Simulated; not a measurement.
Method: DFT PBE, scalar-relativistic, plane waves, PAW. Settings: cutoff 420 eV, Γ-centred meshes spaced at most about 0.3 Å⁻¹, and about 0.25 Å⁻¹ or finer for metals (2π included), Gaussian smearing. No spin polarisation.

These are static total energies at zero pressure.

Two forms of CaRu₂O₄ were relaxed alike.

A.

```
CELL_PARAMETERS angstrom
4.60295 0.00000 0.00000
0.00000 3.21628 0.00000
-0.05413 0.00000 5.73659
ATOMIC_POSITIONS crystal
Ca 0.00000 0.00000 0.50000
Ru 0.00000 0.00000 0.00000
Ru 0.50000 0.50000 0.00000
O 0.13072 0.50000 0.78798
O 0.86928 0.50000 0.21202
O 0.63392 0.00000 0.79202
O 0.36608 0.00000 0.20798
```

B.

```
CELL_PARAMETERS angstrom
4.95272 0.00000 0.00000
0.00000 6.36576 0.00000
-1.25623 0.00000 5.56850
ATOMIC_POSITIONS crystal
Ca 0.66617 0.49496 0.00160
Ca 0.33382 0.99496 0.99840
Ru 0.45955 0.48938 0.48601
Ru 0.54045 0.98938 0.51399
Ru 0.97200 0.76080 0.49842
Ru 0.02800 0.26080 0.50158
O 0.57061 0.73921 0.28712
O 0.62015 0.24661 0.30028
O 0.37985 0.74661 0.69972
O 0.42939 0.23921 0.71288
O 0.14276 0.99712 0.32794
O 0.06188 0.52049 0.28707
O 0.85724 0.49712 0.67206
O 0.93812 0.02049 0.71293
```

Question: Which form is favoured at zero pressure, and by what margin per atom?

Answer: B is lower, by 69 meV/atom. A has space group P2/m (No. 10), 12.1 Å³/atom and no gap on its mesh; B has space group P2_1 (No. 4), 12.5 Å³/atom and a gap of 0.23 eV. The lower one is the more open, so pressure narrows the difference. In A, around Ca lie 6 O at 2.38–2.39 Å and 2 Ru at 2.87 Å; around Ru on its first site lie 6 O at 2.06–2.11 Å, 4 Ru at 2.81 Å and 2 Ca at 2.87 Å; O on its first site has 3 Ru at 2.08–2.11 Å and 2 Ca at 2.38 Å; 2 more sites not described. In B, Ca has 6 O at 2.26–2.54 Å, 1 Ru at 2.90 Å, 1 Ru at 3.15 Å and 2 Ru at 3.36–3.37 Å; Ru on its first site is surrounded by 6 O at 2.02–2.13 Å, 1 Ru at 2.60 Å, 1 Ca at 2.90 Å, 5 Ru at 2.98–3.21 Å and 1 Ca at 3.15 Å; O on its first site has 3 Ru at 2.08–2.10 Å and 2 Ca at 2.37–2.43 Å; 4 more sites not described. Origin: A, invented; B, invented, then shaken at random and relaxed again.

Kohn–Sham gaps at this level usually fall short of measured ones. A magnetic state wasn't ruled out in cells without spin, among them P2/m. Cells relaxed within their symmetry can be saddle points.
